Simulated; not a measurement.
These are results of DFT PBE, scalar-relativistic, plane waves, PAW, not measurements. Each cell gets a short relaxation within its symmetry: 420 eV, a coarse mesh through Γ, smearing of 0.15 eV, at most 16 steps to 0.08 eV/Å and 0.8 GPa. No spin polarisation. Energies are free energies per atom, good to some tens of meV/atom, end volumes are rough, and groups of ends are read at 0.1 Å.

Two unrelaxed guesses for Be2CdS3:

A.

```
CELL_PARAMETERS angstrom
5.50000 -3.17500 0.00000
5.50000 3.17500 0.00000
0.00000 0.00000 5.98000
ATOMIC_POSITIONS crystal
Be 0.49800 0.16800 0.50000
Be 0.83200 0.50200 0.50000
Be 0.50200 0.83200 0.00000
Be 0.16800 0.49800 0.00000
Cd 0.16700 0.83300 0.49500
Cd 0.83300 0.16700 0.99500
S 0.47500 0.83500 0.38500
S 0.16500 0.52500 0.38500
S 0.85500 0.14500 0.39000
S 0.52500 0.16500 0.88500
S 0.83500 0.47500 0.88500
S 0.14500 0.85500 0.89000
```

B.

```
CELL_PARAMETERS angstrom
3.70000 0.00000 0.00000
-1.85000 3.20429 0.00000
0.00000 0.00000 8.80000
ATOMIC_POSITIONS crystal
Be 0.66667 0.33333 0.59700
Be 0.33333 0.66667 0.40300
Cd 0.00000 0.00000 0.00000
S 0.66667 0.33333 0.83000
S 0.33333 0.66667 0.17000
S 0.00000 0.00000 0.50000
```

Question: Which is lower as given, and which after relaxing?

Answer: As given, B is lower by 0.31 eV/atom. Relaxed, A is lower by 0.48 eV/atom, so the order turns round. A goes from Cmc2_1 at 17.4 Å³/atom to Cmc2_1 at 17.6 Å³/atom and gains 0.86 eV/atom. B goes from P-3m1 at 17.4 Å³/atom to P-3m1 at 18.1 Å³/atom and gains 0.06 eV/atom. The closest pair in A goes from Cd–S at 2.07 Å to Be–S at 2.12 Å. The closest pair in B goes from Be–S at 2.05 Å to Be–S at 1.89 Å. At the end: counting S atoms around Be and Cd (those within 1.25 times the shortest such distance or 1.15 times the sum of covalent radii), A has Be 4, Cd 4 and B has Be 1, Cd 6.

Of two of the runs behind this (PBE cell relaxation; inputs of 6 to 12 atoms), the shorter took 11 s of wall time and the longer 32 s, on one thread of Arm Neoverse V1. Launch command: `dft run input.yaml --threads 1 --pin off --max-ram 2560MiB --backend cpu --events-out ev --progress --plain --runs-dir out`. The hosts were shared, and the program was a development build.
